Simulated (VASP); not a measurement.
VASP 6.6.1, PBE single-point calculation, K2S (antifluorite)

INCAR

```
LREAL = .FALSE.
ISMEAR = -1
PREC = Accurate
LASPH = .TRUE.
LWAVE = .FALSE.
NSW = 0
EDIFF = 1E-7
NELM = 120
IBRION = -1
ISIF = 2
NBANDS = 19
LCHARG = .FALSE.
GGA = PE
SIGMA = 0.02
ENCUT = 520
```

KPOINTS

```
KPOINTS created by Atomic Simulation Environment
0
Gamma
6 6 6
0 0 0
```

KPOINTS_OPT

```
special points
7
Reciprocal
0.0000000000 0.0000000000 0.0000000000 1
0.5000000000 0.0000000000 0.5000000000 1
0.6250000000 0.2500000000 0.6250000000 1
0.3750000000 0.3750000000 0.7500000000 1
0.5000000000 0.5000000000 0.5000000000 1
0.5000000000 0.2500000000 0.7500000000 1
0.0000000000 0.5000000000 0.5000000000 1
```

POSCAR

```
S  K
 1.0000000000000000
     0.0000000000000000    3.7027568516259741    3.7027568516259741
     3.7027568516259741    0.0000000000000000    3.7027568516259741
     3.7027568516259741    3.7027568516259741   -0.0000000000000000
 S   K
   1   2
Cartesian
 -0.0000000000000000 -0.0000000000000000  0.0000000000000000
  1.8513784258129868  1.8513784258129868  1.8513784258129868
  5.5541352774389621  5.5541352774389621  5.5541352774389621
```

VASP ran with the recommended PBE PAW datasets (24 valence electrons in the cell).

Command

```
mpirun -np 1 vasp_std
```

OSZICAR

```
N       E                     dE             d eps       ncg     rms          rms(c)
DAV:   1     0.155243819212E+03    0.15524E+03   -0.10934E+04   608   0.109E+03
DAV:   2     0.168245009898E+01   -0.15356E+03   -0.14849E+03   683   0.302E+02
DAV:   3    -0.105346618254E+02   -0.12217E+02   -0.12177E+02  1022   0.662E+01
DAV:   4    -0.108463611302E+02   -0.31170E+00   -0.31151E+00   888   0.986E+00
DAV:   5    -0.108604772284E+02   -0.14116E-01   -0.14115E-01   938   0.142E+00    0.527E+00
DAV:   6    -0.948199404209E+01    0.13785E+01   -0.37154E+00   820   0.735E+00    0.480E+00
DAV:   7    -0.939930523102E+01    0.82689E-01   -0.97199E-01   810   0.315E+00    0.348E+00
DAV:   8    -0.942763484145E+01   -0.28330E-01   -0.27284E-01   699   0.201E+00    0.106E+00
DAV:   9    -0.941099781761E+01    0.16637E-01   -0.93500E-02   700   0.883E-01    0.555E-01
DAV:  10    -0.941749841762E+01   -0.65006E-02   -0.12696E-02   677   0.417E-01    0.183E-01
DAV:  11    -0.941652596705E+01    0.97245E-03   -0.68746E-03   708   0.252E-01    0.109E-01
DAV:  12    -0.941679514324E+01   -0.26918E-03   -0.22332E-03   697   0.137E-01    0.117E-01
DAV:  13    -0.941680815848E+01   -0.13015E-04   -0.81281E-04   679   0.912E-02    0.218E-02
DAV:  14    -0.941681142565E+01   -0.32672E-05   -0.31972E-05   711   0.253E-02    0.124E-02
DAV:  15    -0.941681160130E+01   -0.17564E-06   -0.48810E-06   740   0.705E-03    0.659E-03
DAV:  16    -0.941681191830E+01   -0.31700E-06   -0.39521E-07   644   0.263E-03    0.266E-03
DAV:  17    -0.941681180710E+01    0.11120E-06   -0.11050E-06   567   0.316E-03    0.344E-04
DAV:  18    -0.941681177959E+01    0.27517E-07   -0.39081E-08   550   0.106E-03
   1 F= -.94168118E+01 E0= -.94168118E+01  d E =-.351561E-11
       N       E                     dE             ncg
DAV:   1    -0.497764916867E+03   -0.49649E+04      266
DAV:   2    -0.151108558431E+04   -0.10133E+04      287
DAV:   3    -0.160256876309E+04   -0.91483E+02      460
DAV:   4    -0.160597874082E+04   -0.34100E+01      390
DAV:   5    -0.160609944049E+04   -0.12070E+00      412
DAV:   6    -0.160610113805E+04   -0.16976E-02      390
DAV:   7    -0.160610116098E+04   -0.22932E-04      420
DAV:   8    -0.160610116163E+04   -0.64784E-06      417
DAV:   9    -0.160610116165E+04   -0.21599E-07      316
```

From OUTCAR

```
k-points           NKPTS =     16   k-points in BZ     NKDIM =     16   number of bands    NBANDS=     19

   NELECT =      24.0000    total number of electrons

   dimension x,y,z NGX =    40 NGY =   40 NGZ =   40
   dimension x,y,z NGXF=    80 NGYF=   80 NGZF=   80

  energy-cutoff  :      520.00
  volume of cell :      101.53
      direct lattice vectors                 reciprocal lattice vectors
     0.000000000  3.702756852  3.702756852    -0.135034522  0.135034522  0.135034522
     3.702756852  0.000000000  3.702756852     0.135034522 -0.135034522  0.135034522
     3.702756852  3.702756852  0.000000000     0.135034522  0.135034522 -0.135034522

 k-points in reciprocal lattice and weights: KPOINTS created by Atomic Simulation Env
   0.00000000  0.00000000  0.00000000       0.005
   0.16666667  0.00000000  0.00000000       0.037
   0.33333333  0.00000000  0.00000000       0.037
   0.50000000  0.00000000  0.00000000       0.019
   0.16666667  0.16666667  0.00000000       0.028
   0.33333333  0.16666667  0.00000000       0.111
   0.50000000  0.16666667  0.00000000       0.111
  -0.33333333  0.16666667  0.00000000       0.111
   ...

 E-fermi :   0.1465

 k-point     1 :       0.0000    0.0000    0.0000
  band No.  band energies     occupation
      1     -29.5684      2.00000
      2     -29.4862      2.00000
      3     -13.1624      2.00000
      4     -13.1624      2.00000
      5     -13.1624      2.00000
      6     -12.9251      2.00000
      7     -12.9251      2.00000
      8     -12.9251      2.00000
      9      -9.9621      2.00000
     10      -0.5429      2.00000
     11      -0.5429      2.00000
     12      -0.5429      2.00000
     13       2.0313      0.00000
     14       5.1168      0.00000
     15       5.1168      0.00000
     16       7.1233      0.00000
     17       7.1233      0.00000
     18       7.1233      0.00000
     19       8.0558      0.00000

 k-point     2 :       0.1667    0.0000    0.0000
  band No.  band energies     occupation
      1     -29.5626      2.00000
      2     -29.4915      2.00000
      3     -13.1564      2.00000
      4     -13.1485      2.00000
      5     -13.1485      2.00000
      6     -12.9674      2.00000
      7     -12.9430      2.00000
      8     -12.9430      2.00000
      9      -9.9093      2.00000
     10      -0.7173      2.00000
     11      -0.5110      2.00000
     12      -0.5110      2.00000
     13       2.5764      0.00000
     14       5.1581      0.00000
     15       5.1581      0.00000
     16       6.5632      0.00000
     17       7.2701      0.00000
     18       7.2701      0.00000
     19       7.5719      0.00000

 k-point     3 :       0.3333    0.0000    0.0000
  band No.  band energies     occupation
      1     -29.5471      2.00000
      2     -29.5061      2.00000
      3     -13.1492      2.00000
      4     -13.1093      2.00000
      5     -13.1093      2.00000
      6     -13.0426      2.00000
      7     -12.9903      2.00000
      8     -12.9903      2.00000
      9      -9.8103      2.00000
     10      -0.9131      2.00000
     11      -0.4469      2.00000
     12      -0.4469      2.00000
     13       3.5925      0.00000
     14       5.3246      0.00000
     15       5.3246      0.00000
     16       5.5868      0.00000
     17       7.1509      0.00000
     18       7.3166      0.00000
     19       7.3166      0.00000

 k-point     4 :       0.5000    0.0000    0.0000
  band No.  band energies     occupation
      1     -29.5264      2.00000
      2     -29.5263      2.00000
      3     -13.1524      2.00000
      4     -13.0712      2.00000
      5     -13.0567      2.00000
      6     -13.0567      2.00000
      7     -13.0470      2.00000
      8     -13.0470      2.00000
      9      -9.7638      2.00000
     10      -0.9654      2.00000
     11      -0.4146      2.00000
     12      -0.4146      2.00000
     13       4.3684      0.00000
     14       4.6684      0.00000
     15       5.4689      0.00000
     16       5.4689      0.00000
     17       7.2542      0.00000
     18       7.2542      0.00000
     19       7.3977      0.00000

 k-point     5 :       0.1667    0.1667    0.0000
  band No.  band energies     occupation
      1     -29.5612      2.00000
      2     -29.4928      2.00000
      3     -13.1779      2.00000
      4     -13.1779      2.00000
      5     -13.0881      2.00000
      6     -13.0432      2.00000
      7     -12.9159      2.00000
      8     -12.9159      2.00000
      9      -9.8934      2.00000
     10      -0.7815      2.00000
     11      -0.4918      2.00000
     12      -0.4918      2.00000
     13       2.7445      0.00000
     14       4.8843      0.00000
     15       5.3300      0.00000
     16       6.9596      0.00000
     17       7.0416      0.00000
     18       7.0756      0.00000
     19       7.0756      0.00000

 k-point     6 :       0.3333    0.1667    0.0000
  band No.  band energies     occupation
      1     -29.5503      2.00000
      2     -29.5029      2.00000
      3     -13.1919      2.00000
      4     -13.1746      2.00000
      5     -13.1375      2.00000
      6     -13.0187      2.00000
      7     -12.9346      2.00000
      8     -12.9263      2.00000
      9      -9.8135      2.00000
     10      -0.9146      2.00000
     11      -0.4709      2.00000
     12      -0.4354      2.00000
     13       3.4869      0.00000
     14       4.7787      0.00000
     15       5.5509      0.00000
     16       6.1332      0.00000
     17       6.6946      0.00000
     18       7.0852      0.00000
     19       7.7657      0.00000

 k-point     7 :       0.5000    0.1667    0.0000
  band No.  band energies     occupation
      1     -29.5331      2.00000
      2     -29.5194      2.00000
      3     -13.2338      2.00000
      4     -13.1520      2.00000
      5     -13.1368      2.00000
      6     -12.9880      2.00000
      7     -12.9689      2.00000
      8     -12.9550      2.00000
      9      -9.7529      2.00000
     10      -0.9084      2.00000
     11      -0.5086      2.00000
     12      -0.3981      2.00000
     13       3.8812      0.00000
     14       4.9670      0.00000
     15       5.6285      0.00000
     16       5.7002      0.00000
     17       6.8775      0.00000
     18       6.9446      0.00000
     19       7.7413      0.00000

 k-point     8 :      -0.3333    0.1667    0.0000
  band No.  band energies     occupation
      1     -29.5382      2.00000
      2     -29.5145      2.00000
      3     -13.2359      2.00000
      4     -13.1218      2.00000
      5     -13.0731      2.00000
      6     -13.0490      2.00000
      7     -13.0303      2.00000
      8     -12.9135      2.00000
      9      -9.7672      2.00000
     10      -0.8800      2.00000
     11      -0.5247      2.00000
     12      -0.4173      2.00000
     13       3.8550      0.00000
     14       4.9631      0.00000
     15       5.4532      0.00000
     16       5.9105      0.00000
     17       6.8613      0.00000
     18       6.9196      0.00000
     19       7.4824      0.00000

 k-point     9 :      -0.1667    0.1667    0.0000
  band No.  band energies     occupation
      1     -29.5541      2.00000
      2     -29.4994      2.00000
      3     -13.2012      2.00000
      4     -13.1083      2.00000
      5     -13.0952      2.00000
      6     -13.0482      2.00000
      7     -13.0012      2.00000
      8     -12.9071      2.00000
      9      -9.8437      2.00000
     10      -0.8381      2.00000
     11      -0.4970      2.00000
     12      -0.4739      2.00000
     13       3.2335      0.00000
     14       5.1062      0.00000
     15       5.1697      0.00000
     16       6.4145      0.00000
     17       6.8213      0.00000
     18       7.2195      0.00000
     19       7.3407      0.00000

 k-point    10 :       0.3333    0.3333    0.0000
  band No.  band energies     occupation
      1     -29.5468      2.00000
      2     -29.5058      2.00000
      3     -13.2622      2.00000
      4     -13.2085      2.00000
      5     -13.2085      2.00000
      6     -12.9355      2.00000
      7     -12.8975      2.00000
      8     -12.8975      2.00000
      9      -9.7724      2.00000
     10      -1.0319      2.00000
     11      -0.3943      2.00000
     12      -0.3943      2.00000
     13       3.4568      0.00000
     14       4.9668      0.00000
     15       5.5079      0.00000
     16       5.8763      0.00000
     17       7.1263      0.00000
     18       7.1263      0.00000
     19       7.6146      0.00000

 ...

  Total        0.3050215      0.3050215      0.3050215     -0.0000000      0.0000000      0.0000000
  in kB        4.8132170      4.8132170      4.8132170     -0.0000000      0.0000000      0.0000000
  external PRESSURE =       4.8132170 kB  Pullay stress =       0.0000000 kB

 POSITION                                       TOTAL-FORCE (eV/Angst)
 -----------------------------------------------------------------------------------
      0.00000      0.00000      0.00000         0.000000      0.000000      0.000000
      1.85138      1.85138      1.85138        -0.000000     -0.000000     -0.000000
      5.55414      5.55414      5.55414         0.000000      0.000000      0.000000
 -----------------------------------------------------------------------------------
    total drift:                               -0.000000     -0.000000      0.000000

  FREE ENERGIE OF THE ION-ELECTRON SYSTEM (eV)
  ---------------------------------------------------
  free  energy   TOTEN  =        -9.4168117796 eV

  energy  without entropy=       -9.4168117796  energy(sigma->0) =       -9.41681178
```

| Quantity | Value |
| --- | --- |
| gap between bands v and c | 2.38 eV |
| least direct gap | 2.57 eV |
| pressure | 0.5 GPa |

Band v is the last that the valence electrons fill when counted band by band, and c is the next.

The run took about 42 s on one core of a shared host (Intel Xeon Platinum 8488C) and held 0.24 GiB at most.
